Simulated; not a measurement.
Level of theory: DFT PBE, scalar-relativistic, plane waves, PAW. All cells share a 420 eV cutoff and Γ-centred k meshes spaced about 0.3 Å⁻¹ or finer (0.25 for metals, 2π included). No spin polarisation in the final relaxations.

All energies are static (0 K, no zero-point motion). All come from trial cells, and lower structures may exist.

**Question.** These unrelaxed guesses for BiTe2O are each relaxed within their symmetry. Order them by the energy at which they end, lowest first.
A.

```
Bi Te O
1.0
     4.00000    0.00000    0.00000
     0.00000    4.00000    0.00000
     0.00000    0.00000   13.00000
Bi Te O
2 4 2
Direct
  0.00000 0.50000 0.90000
  0.50000 0.00000 0.10000
  0.50000 0.00000 0.44000
  0.50000 0.00000 0.66000
  0.00000 0.50000 0.56000
  0.00000 0.50000 0.34000
  0.50000 0.50000 0.00000
  0.00000 0.00000 0.00000
```

B.

```
Bi Te O
1.0
     4.00000    0.00000    0.00000
     0.00000    4.00000    0.00000
     0.00000    0.00000   13.00000
Bi Te O
2 4 2
Direct
  0.00000 0.50000 0.90000
  0.50000 0.00000 0.10000
  0.50000 0.50000 0.50000
  0.00000 0.00000 0.50000
  0.50000 0.00000 0.69000
  0.00000 0.50000 0.31000
  0.50000 0.50000 0.00000
  0.00000 0.00000 0.00000
```

**Answer.** A (ends in P4/nmm, 0 meV/atom), B (ends in P4/nmm, 66 meV/atom).

Weakly bound directions are ill-defined at this level, which has no dispersion term (P4/nmm at 25.9 Å³/atom), and this can change margins and order among such cells. These runs have no spin–orbit coupling, which can matter for Bi and Te. Cells relaxed within their symmetry can be saddle points; a later kick test found a lower structure for BiTe2O P4/nmm. Some types were kept out of the candidates beforehand, so the set may lack a known form.

Cost: 4 of the runs behind this (PBE cell relaxation; inputs of 8 atoms) took 66 s to 6 min of wall time each, on one thread of Intel Xeon Platinum 8259CL (Skylake/Cascade Lake). Launch command: `dft run input.yaml --threads 1 --pin off --max-ram 2560MiB --backend cpu --events-out ev --progress --plain --runs-dir out`. The hosts were shared with other jobs. The program was a development build.
